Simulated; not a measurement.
A trial cell of SnPbO2, before relaxation:

Space group P4/nmm:1 (No. 129). a = 3.880 Å, b = 3.880 Å, c = 9.800 Å, α = 90.00°, β = 90.00°, γ = 90.00°
```tsv
atom	site	symmetry	x	y	z
Sn	2c	4mm	0.5000	0.0000	0.8820
Pb	2c	4mm	0.5000	0.0000	0.3820
O	2a	-4m2	0.5000	0.5000	0.0000
O	2b	-4m2	0.5000	0.5000	0.5000
```

Theory: DFT PBE, scalar-relativistic, plane waves, PAW. Cutoff 420 eV, Gaussian smearing, Γ-centred meshes. Cell and atoms relax first on a coarse mesh, the cell is then made exact in the group found at 0.06 to 0.08 Å, and last on a converged mesh; the steps can't lower the symmetry of their start. No spin polarisation.

A guess keeps its type if space group and coordination stay and the shape of the cell changes little (axis ratios within about 15 %, angles within 6°); the volume may change.

Problem. Will the relaxed cell still be of the starting type?

Solution. It keeps its type. The symmetry stays P4/nmm (No. 129). The volume per atom grows by 14.3 %, from 18.4 to 21.1 Å³. The shortest distance goes from 2.26 Å (Pb–O and Sn–O) to 2.28 Å (Sn–O). The ratio c/a of the conventional cell changes by a factor of 1.08. Counting neighbours within 15 % of an atom's shortest distance, the start has O 4, Pb 4, Sn 4 and the end O 4, Pb 4, Sn 4.

Energies over the elements count from the elements' standard structures at the same level (O₂ as a molecule), with no fitted energy shifts. The references include grey tin.

Problem. At what energy does it end?

Solution. −1.166 eV/atom.

The last run used an 8×8×4 mesh (in the run's order of axes) for its 8-atom cell and Gaussian smearing of 0.02 eV. Weakly bound directions are ill-defined at this level, which has no dispersion term. These runs have no spin–orbit coupling, which can matter for Pb. Symmetry constrained the relaxation, so the result can be a saddle point. Another cell of the same search, in Pmma, lies 26 meV/atom lower, so this cell isn't the stable form at this level.

Cost: 3 of the runs behind this (PBE cell relaxation; inputs of 8 atoms) took 23 s to 5.6 min of wall time each, on one thread of Arm Neoverse V2. Launch command: `dft run input.yaml --threads 1 --pin off --max-ram 2560MiB --backend cpu --events-out ev --progress --plain --runs-dir out`. The hosts were shared with other jobs. The program was a development build.
